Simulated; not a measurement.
MgCd3S4: which arrangement of Mg and Cd?

Computed with DFT PBE, scalar-relativistic, plane waves, PAW. Settings: cutoff 420 eV, Γ-centred meshes spaced at most about 0.3 Å⁻¹ (2π included), Gaussian smearing. No spin polarisation.

Temperature and zero-point effects are left out. Each row is a relaxed arrangement of Mg and Cd on shared sites of the rock salt type. The column n gives the unlike atoms among the 12 nearest shared sites, averaged over those sites; energies count from the lowest row.

| row | space group | source | atoms | n (of 12) | V (Å³/atom) | gap on mesh (eV) | ΔE (meV/atom) |
| --- | --- | --- | --- | --- | --- | --- | --- |
| 1 | P4/mmm (No. 123) | invented | 8 | 4.00 | 20.12 | 0.25 | 0.0 |
| 2 | Cmmm (No. 65) | invented | 8 | 5.00 | 20.10 | 0.26 | ? |
| 3 | I4/mmm (No. 139) | invented | 8 | 6.00 | 20.13 | 0.25 | 0.1 |
| 4 | Pm-3m (No. 221) | invented | 8 | 6.00 | 20.15 | 0.23 | 3.3 |

The cell of row 2:

```xyz
8
Lattice="3.8459 -5.4355 0.0000 3.8459 5.4355 0.0000 0.0000 0.0000 3.8458" Properties=species:S:1:pos:R:3 pbc="T T T"
Mg    0.0000    0.0000    1.9229
Cd    1.9230    2.7178    0.0000
Cd    3.8459    0.0000    1.9229
Cd    1.9230   -2.7178    0.0000
S     5.8339    0.0000    0.0000
S     3.8459   -2.7596    1.9229
S     3.8459    2.7596    1.9229
S     1.8580    0.0000    0.0000
```

Question: Estimate the missing energy, and say where the row ranks.

Answer: 0.3 meV/atom, level, within the noise, with row 3 and below row 4. The count n alone doesn't order these rows. Rows 3 and 4 share n and still differ by 3.2 meV/atom, so farther pairs, strain or a change of electronic state count too. Row 2: Mg has 6 S at 2.67–2.68 Å; Cd on a site of symmetry 2/m has 6 S at 2.72 Å; Cd on a site of symmetry mmm is surrounded by 6 S at 2.76–2.77 Å; S on a site of symmetry 2mm has 2 Mg at 2.67 Å and 4 Cd at 2.72–2.77 Å; 1 more site not described.

Kohn–Sham gaps at this level usually fall short of measured ones. Only small cells were tried; in real samples the shared sites are often disordered. Some structure types and database cells were kept out of the candidates from the start, so a known form may be missing.

Run times: 4 of the runs behind this (PBE cell relaxation; inputs of 8 atoms) took 2.3 to 6.1 min of wall time each, on one thread of AMD EPYC (Zen 3). Launch command: `dft run input.yaml --threads 1 --pin off --max-ram 2560MiB --backend cpu --events-out ev --progress --plain --runs-dir out`. The hosts were shared with other jobs. The program was a development build.
